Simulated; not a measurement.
**Calculated 87Sr NMR of the central transition for SrH4N2**

Cell: a structure deposited in the COD, ions relaxed with PBE at fixed cell.

Space group I4_1/amd:1 (No. 141); a = 5.4510, c = 10.9100 Å.

```
site  Wyckoff  site symmetry       x       y       z
  Sr       4a           -4m2  0.0000  0.0000  0.0000
   H      16h            .m.  0.0000  0.1484  0.7028
   N       8e           2mm.  0.0000  0.0000  0.2388
```

One atom of each set is listed; the run and its k-mesh use a cell of 14 atoms with edges of 6.68, 6.68, 6.68 Å.

All values are calculated (DFT, r2SCAN, plane waves and PAW, scalar-relativistic, 500 eV cutoff, Γ-centred 7×7×7 k-points, Fermi–Dirac smearing 0.02 eV), not measured.

87Sr has I = 9/2 and Q = 305.0 mb (Pyykkö 2018); at 28.2 T its Larmor frequency is ν₀ = 52.2 MHz. Only the quadrupole interaction is simulated: positions count from each site's isotropic chemical shift, and shift anisotropy, dipolar and J coupling are left out.

Simulated pattern of one Sr site (static powder, Gaussian broadening 5 kHz):

```tsv
offset (kHz)	height
-88.2	0
-84.6	7
-80.9	68
-77.3	100
-73.7	68
-70.1	52
-66.4	44
-62.8	40
-59.2	37
-55.6	34
-51.9	32
-48.3	31
-44.7	30
-41.1	29
-37.4	28
-33.8	27
-30.2	27
-26.6	26
-22.9	26
-19.3	26
-15.7	26
-12.1	26
-8.4	25
-4.8	25
-1.2	24
2.4	21
6.1	20
9.7	21
13.3	22
16.9	23
20.6	24
24.2	26
27.8	28
31.4	32
35.1	37
38.7	48
42.3	71
45.9	48
49.6	5
53.2	0
```

(1) Which |C_Q| and η does the pattern imply?

## Answers

(1) The pattern spans 125 kHz before broadening and its centre of gravity is at -24.0 kHz, which fixes P_Q; the places of the horns and steps fix η. That gives P_Q = 30.0 MHz, |C_Q| = 30.0 MHz and η = 0.00. The sign of C_Q can't be read from the pattern.

An axis of threefold or higher order runs through Sr, so V_zz lies along it and η is zero.

The largest force is 0.3 eV/Å, so the atoms aren't at the calculated equilibrium and relaxing them would move these values. Without spin–orbit coupling (the program notes it for Sr) the gradients can shift by some per cent, and by up to a factor of two, as the program warns.

The run behind this (14 atoms in its input) took 45 s (wall time) on one thread of Arm Neoverse V2. The command was `dft run input.yaml --threads 1 --pin off --max-ram 2560MiB --backend cpu --events-out ev --progress --plain --runs-dir out`. The host was shared with other jobs. The program was a development build.
